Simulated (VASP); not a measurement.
# MgO, quasi-harmonic thermal expansion: which settings are enough?

MgO, Fm-3m (no. 225), 2 atoms in the cell. PBEsol, quasi-harmonic thermal expansion; PAW potentials Mg, O (PBE set). VASP 6.6.1.

Wanted: linear expansion at 300 K within 6 %; zero point expansion within 0.03 % of volume.

Geometry: relaxed with this functional.

The series start from Plane-wave cutoff (eV): 520; k mesh: 8x8x8; Projectors in real space: False; Supercell: 2x2x2. Each series keeps the choices made before it, and each single choice may use up half of a tolerance. Times cover all steps of a run.

## Plane-wave cutoff (eV)

| Plane-wave cutoff (eV) | Linear expansion at 300 K (10⁻⁶/K) | Zero point expansion (% of volume) |
|---|---|---|
| 400 | 12.18 | 1.234 |
| 520 | 12.14 | 1.212 |
| 640 (reference) | 12.05 | 1.214 |

Chosen: 520, the loosest value from which every tighter one stays within half of the tolerance.

## k mesh

| k mesh | Linear expansion at 300 K (10⁻⁶/K) | Zero point expansion (% of volume) |
|---|---|---|
| 6x6x6 | 12.12 | 1.209 |
| 8x8x8 | 12.14 | 1.212 |
| 12x12x12 (reference) | 12.13 | 1.211 |

Chosen: 6x6x6.

## Projectors in real space

| Projectors in real space | Linear expansion at 300 K (10⁻⁶/K) | Zero point expansion (% of volume) | Time (s) |
|---|---|---|---|
| False | 12.12 | 1.209 | 258 |
| Auto | 10.89 | 1.220 | 368 |

Chosen: False; no other choice that stays within half of the tolerance saves 30 % of the time.

## Supercell

| Supercell | Linear expansion at 300 K (10⁻⁶/K) | Zero point expansion (% of volume) | Time (s) |
|---|---|---|---|
| 2x2x2 | 12.12 | 1.209 | 258 |
| 3x3x3 (reference) | 11.69 | 1.200 | 3008 |

Chosen: 3x3x3; the next looser run is off by more than half of the tolerance, so convergence isn't shown beyond this value.

A joint check of all choices isn't shown.

## The input

INCAR.step1:
```
PREC = Accurate
ENCUT = 600
EDIFF = 1E-7
ISMEAR = 0
SIGMA = 0.02
LREAL = F
LASPH = T
ALGO = Normal
NELM = 120
LWAVE = F
LCHARG = F
GGA = PS
KPAR = 8
ISIF = 2
```

INCAR.step7, as INCAR.step1 but for:
```
- ENCUT = 600
- KPAR = 8
+ ENCUT = 520
+ LPHON_DISPERSION = T
+ PHON_NWRITE = -2
+ KPAR = 2
+ IBRION = 6
+ NFREE = 2
+ POTIM = 0.015
+ NSW = 1
```

KPOINTS.step1:
```
k-points
0
Gamma
  12 12 12
```

KPOINTS.step7:
```
Automatic mesh
0
Gamma
  2 2 2
  0 0 0
```

QPOINTS:
```
q mesh
0
Gamma
  12 12 12
  0 0 0
```

POSCAR.step1:
```
MgO
 1.0000000000000000
     0.0000000000000000    2.0826391120462695    2.0826391120462695
     2.0826391120462695    0.0000000000000000    2.0826391120462695
     2.0826391120462695    2.0826391120462695    0.0000000000000000
 Mg  O
   1   1
Direct
  0.0000000000000000  0.0000000000000000 -0.0000000000000000
  0.5000000000000000  0.5000000000000000  0.5000000000000000
```

POSCAR.step2:
```
MgO
 1.0000000000000000
     0.0000000000000000    2.0968555187854285    2.0968555187854285
     2.0968555187854285    0.0000000000000000    2.0968555187854285
     2.0968555187854285    2.0968555187854285    0.0000000000000000
 Mg  O
   1   1
Direct
  0.0000000000000000  0.0000000000000000 -0.0000000000000000
  0.5000000000000000  0.5000000000000000  0.5000000000000000
```

POSCAR.step3:
```
MgO
 1.0000000000000000
     0.0000000000000000    2.1108817252007919    2.1108817252007919
     2.1108817252007919    0.0000000000000000    2.1108817252007919
     2.1108817252007919    2.1108817252007919    0.0000000000000000
 Mg  O
   1   1
Direct
  0.0000000000000000  0.0000000000000000 -0.0000000000000000
  0.5000000000000000  0.5000000000000000  0.5000000000000000
```

POSCAR.step4:
```
MgO
 1.0000000000000000
     0.0000000000000000    2.1247239680957932    2.1247239680957932
     2.1247239680957932    0.0000000000000000    2.1247239680957932
     2.1247239680957932    2.1247239680957932    0.0000000000000000
 Mg  O
   1   1
Direct
  0.0000000000000000  0.0000000000000000 -0.0000000000000000
  0.5000000000000000  0.5000000000000000  0.5000000000000000
```

POSCAR.step5:
```
MgO
 1.0000000000000000
     0.0000000000000000    2.1383881633594104    2.1383881633594104
     2.1383881633594104    0.0000000000000000    2.1383881633594104
     2.1383881633594104    2.1383881633594104    0.0000000000000000
 Mg  O
   1   1
Direct
  0.0000000000000000  0.0000000000000000 -0.0000000000000000
  0.5000000000000000  0.5000000000000000  0.5000000000000000
```

POSCAR.step6:
```
MgO
 1.0000000000000000
     0.0000000000000000    2.1518799282421202    2.1518799282421202
     2.1518799282421202    0.0000000000000000    2.1518799282421202
     2.1518799282421202    2.1518799282421202    0.0000000000000000
 Mg  O
   1   1
Direct
  0.0000000000000000  0.0000000000000000 -0.0000000000000000
  0.5000000000000000  0.5000000000000000  0.5000000000000000
```

POSCAR.step7:
```
MgO
 1.0000000000000000
     0.0000000000000000    6.2479173361388085    6.2479173361388085
     6.2479173361388085    0.0000000000000000    6.2479173361388085
     6.2479173361388085    6.2479173361388085    0.0000000000000000
 Mg  O
  27  27
Direct
  0.0000000000000000  0.0000000000000000 -0.0000000000000000
 -0.0000000000000001 -0.0000000000000001  0.3333333333333334
 -0.0000000000000001 -0.0000000000000001  0.6666666666666669
  0.0000000000000000  0.3333333333333334 -0.0000000000000000
 -0.0000000000000001  0.3333333333333333  0.3333333333333334
 -0.0000000000000001  0.3333333333333332  0.6666666666666669
  0.0000000000000000  0.6666666666666669 -0.0000000000000000
 -0.0000000000000001  0.6666666666666667  0.3333333333333334
 -0.0000000000000001  0.6666666666666665  0.6666666666666669
  0.3333333333333334  0.0000000000000000 -0.0000000000000000
  0.3333333333333333 -0.0000000000000001  0.3333333333333334
  0.3333333333333332 -0.0000000000000001  0.6666666666666669
  0.3333333333333334  0.3333333333333334 -0.0000000000000000
  0.3333333333333333  0.3333333333333333  0.3333333333333334
  0.3333333333333332  0.3333333333333332  0.6666666666666669
  0.3333333333333334  0.6666666666666667  0.0000000000000001
  0.3333333333333333  0.6666666666666667  0.3333333333333334
  0.3333333333333332  0.6666666666666665  0.6666666666666669
  0.6666666666666669  0.0000000000000000 -0.0000000000000000
  0.6666666666666670  0.0000000000000001  0.3333333333333333
  0.6666666666666665 -0.0000000000000001  0.6666666666666669
  0.6666666666666667  0.3333333333333334  0.0000000000000001
  0.6666666666666667  0.3333333333333333  0.3333333333333334
  0.6666666666666665  0.3333333333333332  0.6666666666666669
  0.6666666666666669  0.6666666666666669 -0.0000000000000000
  0.6666666666666667  0.6666666666666667  0.3333333333333334
  0.6666666666666665  0.6666666666666665  0.6666666666666669
  0.1666666666666666  0.1666666666666666  0.1666666666666667
  0.1666666666666667  0.1666666666666667  0.5000000000000000
  0.1666666666666667  0.1666666666666667  0.8333333333333335
  0.1666666666666666  0.4999999999999999  0.1666666666666667
  0.1666666666666667  0.4999999999999999  0.5000000000000000
  0.1666666666666668  0.5000000000000000  0.8333333333333334
  0.1666666666666666  0.8333333333333334  0.1666666666666667
  0.1666666666666667  0.8333333333333334  0.4999999999999999
  0.1666666666666668  0.8333333333333334  0.8333333333333334
  0.4999999999999999  0.1666666666666666  0.1666666666666667
  0.4999999999999999  0.1666666666666667  0.5000000000000000
  0.5000000000000000  0.1666666666666668  0.8333333333333334
  0.4999999999999999  0.4999999999999999  0.1666666666666667
  0.4999999999999999  0.4999999999999999  0.4999999999999999
  0.5000000000000000  0.5000000000000000  0.8333333333333334
  0.5000000000000000  0.8333333333333334  0.1666666666666667
  0.4999999999999999  0.8333333333333334  0.5000000000000000
  0.5000000000000000  0.8333333333333334  0.8333333333333334
  0.8333333333333334  0.1666666666666666  0.1666666666666667
  0.8333333333333334  0.1666666666666667  0.5000000000000000
  0.8333333333333334  0.1666666666666668  0.8333333333333334
  0.8333333333333334  0.5000000000000000  0.1666666666666667
  0.8333333333333334  0.4999999999999999  0.5000000000000000
  0.8333333333333334  0.5000000000000000  0.8333333333333334
  0.8333333333333334  0.8333333333333334  0.1666666666666667
  0.8333333333333334  0.8333333333333334  0.5000000000000000
  0.8333333333333334  0.8333333333333334  0.8333333333333334
```

POSCAR.step8:
```
MgO
 1.0000000000000000
     0.0000000000000000    6.2905665563562856    6.2905665563562856
     6.2905665563562856    0.0000000000000000    6.2905665563562856
     6.2905665563562856    6.2905665563562856    0.0000000000000000
 Mg  O
  27  27
Direct
  0.0000000000000000  0.0000000000000000 -0.0000000000000000
 -0.0000000000000001 -0.0000000000000001  0.3333333333333334
 -0.0000000000000001 -0.0000000000000001  0.6666666666666669
  0.0000000000000000  0.3333333333333334 -0.0000000000000000
 -0.0000000000000001  0.3333333333333333  0.3333333333333334
 -0.0000000000000001  0.3333333333333332  0.6666666666666669
  0.0000000000000000  0.6666666666666669 -0.0000000000000000
 -0.0000000000000001  0.6666666666666667  0.3333333333333334
 -0.0000000000000001  0.6666666666666665  0.6666666666666669
  0.3333333333333334  0.0000000000000000 -0.0000000000000000
  0.3333333333333333 -0.0000000000000001  0.3333333333333334
  0.3333333333333332 -0.0000000000000001  0.6666666666666669
  0.3333333333333334  0.3333333333333334 -0.0000000000000000
  0.3333333333333333  0.3333333333333333  0.3333333333333334
  0.3333333333333332  0.3333333333333332  0.6666666666666669
  0.3333333333333334  0.6666666666666667  0.0000000000000001
  0.3333333333333333  0.6666666666666667  0.3333333333333334
  0.3333333333333332  0.6666666666666665  0.6666666666666669
  0.6666666666666669  0.0000000000000000 -0.0000000000000000
  0.6666666666666667 -0.0000000000000001  0.3333333333333334
  0.6666666666666665 -0.0000000000000001  0.6666666666666669
  0.6666666666666667  0.3333333333333334  0.0000000000000001
  0.6666666666666667  0.3333333333333333  0.3333333333333334
  0.6666666666666665  0.3333333333333332  0.6666666666666669
  0.6666666666666669  0.6666666666666669 -0.0000000000000000
  0.6666666666666667  0.6666666666666667  0.3333333333333334
  0.6666666666666665  0.6666666666666665  0.6666666666666669
  0.1666666666666666  0.1666666666666666  0.1666666666666667
  0.1666666666666667  0.1666666666666667  0.5000000000000000
  0.1666666666666667  0.1666666666666667  0.8333333333333335
  0.1666666666666666  0.4999999999999999  0.1666666666666667
  0.1666666666666667  0.4999999999999999  0.5000000000000000
  0.1666666666666668  0.5000000000000000  0.8333333333333334
  0.1666666666666666  0.8333333333333334  0.1666666666666667
  0.1666666666666667  0.8333333333333334  0.4999999999999999
  0.1666666666666668  0.8333333333333334  0.8333333333333334
  0.4999999999999999  0.1666666666666666  0.1666666666666667
  0.4999999999999999  0.1666666666666667  0.5000000000000000
  0.5000000000000000  0.1666666666666668  0.8333333333333334
  0.4999999999999999  0.4999999999999999  0.1666666666666667
  0.4999999999999999  0.4999999999999999  0.4999999999999999
  0.5000000000000000  0.5000000000000000  0.8333333333333334
  0.5000000000000000  0.8333333333333334  0.1666666666666667
  0.4999999999999999  0.8333333333333334  0.5000000000000000
  0.5000000000000000  0.8333333333333334  0.8333333333333334
  0.8333333333333334  0.1666666666666666  0.1666666666666667
  0.8333333333333334  0.1666666666666667  0.5000000000000000
  0.8333333333333334  0.1666666666666668  0.8333333333333334
  0.8333333333333334  0.5000000000000000  0.1666666666666667
  0.8333333333333334  0.4999999999999999  0.5000000000000000
  0.8333333333333334  0.5000000000000000  0.8333333333333334
  0.8333333333333334  0.8333333333333334  0.1666666666666667
  0.8333333333333334  0.8333333333333334  0.5000000000000000
  0.8333333333333334  0.8333333333333334  0.8333333333333334
```

POSCAR.step9:
```
MgO
 1.0000000000000000
     0.0000000000000000    6.3326451756023756    6.3326451756023756
     6.3326451756023756    0.0000000000000000    6.3326451756023756
     6.3326451756023756    6.3326451756023756    0.0000000000000000
 Mg  O
  27  27
Direct
  0.0000000000000000  0.0000000000000000 -0.0000000000000000
  0.0000000000000000  0.0000000000000000  0.3333333333333333
  0.0000000000000000  0.0000000000000000  0.6666666666666666
  0.0000000000000001  0.3333333333333333 -0.0000000000000001
  0.0000000000000000  0.3333333333333333  0.3333333333333333
 -0.0000000000000001  0.3333333333333330  0.6666666666666667
  0.0000000000000001  0.6666666666666666 -0.0000000000000001
  0.0000000000000002  0.6666666666666669  0.3333333333333331
  0.0000000000000000  0.6666666666666666  0.6666666666666666
  0.3333333333333334  0.0000000000000001 -0.0000000000000001
  0.3333333333333333  0.0000000000000000  0.3333333333333333
  0.3333333333333330 -0.0000000000000001  0.6666666666666667
  0.3333333333333334  0.3333333333333334 -0.0000000000000001
  0.3333333333333335  0.3333333333333335  0.3333333333333331
  0.3333333333333333  0.3333333333333333  0.6666666666666666
  0.3333333333333334  0.6666666666666666 -0.0000000000000001
  0.3333333333333333  0.6666666666666666  0.3333333333333333
  0.3333333333333337  0.6666666666666671  0.6666666666666663
  0.6666666666666667  0.0000000000000002 -0.0000000000000002
  0.6666666666666669  0.0000000000000002  0.3333333333333331
  0.6666666666666666  0.0000000000000000  0.6666666666666666
  0.6666666666666666  0.3333333333333334 -0.0000000000000001
  0.6666666666666666  0.3333333333333333  0.3333333333333333
  0.6666666666666671  0.3333333333333337  0.6666666666666663
  0.6666666666666669  0.6666666666666669 -0.0000000000000003
  0.6666666666666669  0.6666666666666669  0.3333333333333331
  0.6666666666666671  0.6666666666666671  0.6666666666666663
  0.1666666666666668  0.1666666666666668  0.1666666666666666
  0.1666666666666669  0.1666666666666669  0.4999999999999998
  0.1666666666666666  0.1666666666666666  0.8333333333333334
  0.1666666666666668  0.4999999999999999  0.1666666666666665
  0.1666666666666668  0.4999999999999999  0.4999999999999998
  0.1666666666666670  0.5000000000000000  0.8333333333333330
  0.1666666666666669  0.8333333333333335  0.1666666666666665
  0.1666666666666669  0.8333333333333335  0.4999999999999998
  0.1666666666666672  0.8333333333333336  0.8333333333333328
  0.4999999999999999  0.1666666666666668  0.1666666666666665
  0.4999999999999999  0.1666666666666668  0.4999999999999999
  0.5000000000000000  0.1666666666666670  0.8333333333333330
  0.5000000000000000  0.5000000000000000  0.1666666666666665
  0.5000000000000002  0.5000000000000002  0.4999999999999998
  0.5000000000000004  0.5000000000000004  0.8333333333333328
  0.5000000000000000  0.8333333333333335  0.1666666666666665
  0.5000000000000002  0.8333333333333335  0.4999999999999997
  0.5000000000000004  0.8333333333333336  0.8333333333333328
  0.8333333333333335  0.1666666666666669  0.1666666666666665
  0.8333333333333335  0.1666666666666669  0.4999999999999998
  0.8333333333333336  0.1666666666666672  0.8333333333333328
  0.8333333333333335  0.5000000000000000  0.1666666666666665
  0.8333333333333335  0.5000000000000002  0.4999999999999997
  0.8333333333333336  0.5000000000000004  0.8333333333333328
  0.8333333333333335  0.8333333333333335  0.1666666666666665
  0.8333333333333338  0.8333333333333338  0.4999999999999996
  0.8333333333333336  0.8333333333333336  0.8333333333333328
```

3 further input files aren't shown.

Commands (each step's output is kept before the next begins):
```
cat potpaw_PBE.64/Mg/POTCAR potpaw_PBE.64/O/POTCAR > POTCAR
cp INCAR.step1 INCAR
cp KPOINTS.step1 KPOINTS
cp POSCAR.step1 POSCAR
mpirun -np 8 vasp_std > vasp.out
rm WAVECAR CHG
cp POSCAR.step2 POSCAR
mpirun -np 8 vasp_std > vasp.out
rm WAVECAR CHG
cp POSCAR.step3 POSCAR
mpirun -np 8 vasp_std > vasp.out
rm WAVECAR CHG
cp POSCAR.step4 POSCAR
mpirun -np 8 vasp_std > vasp.out
rm WAVECAR CHG
cp POSCAR.step5 POSCAR
mpirun -np 8 vasp_std > vasp.out
rm WAVECAR CHG
cp POSCAR.step6 POSCAR
mpirun -np 8 vasp_std > vasp.out
rm WAVECAR CHG
cp INCAR.step7 INCAR
cp KPOINTS.step7 KPOINTS
cp POSCAR.step7 POSCAR
mpirun -np 8 vasp_std > vasp.out
rm WAVECAR CHG
cp POSCAR.step8 POSCAR
mpirun -np 8 vasp_std > vasp.out
rm WAVECAR CHG
cp POSCAR.step9 POSCAR
mpirun -np 8 vasp_std > vasp.out
rm WAVECAR CHG
cp POSCAR.step10 POSCAR
mpirun -np 8 vasp_std > vasp.out
rm WAVECAR CHG
cp POSCAR.step11 POSCAR
mpirun -np 8 vasp_std > vasp.out
rm WAVECAR CHG
cp POSCAR.step12 POSCAR
mpirun -np 8 vasp_std > vasp.out
```

Limits: the static energies keep one cutoff and one mesh throughout; the series move the phonon steps alone; the cell was relaxed beforehand at a higher cutoff and on a dense mesh; whether these settings would do for relaxing it wasn't tried.

The chosen input took VASP 6.6.1 3008 s on 8 cores (Intel Xeon Platinum 8259CL @ 2.50GHz (Skylake/Cascade Lake)), a shared host.
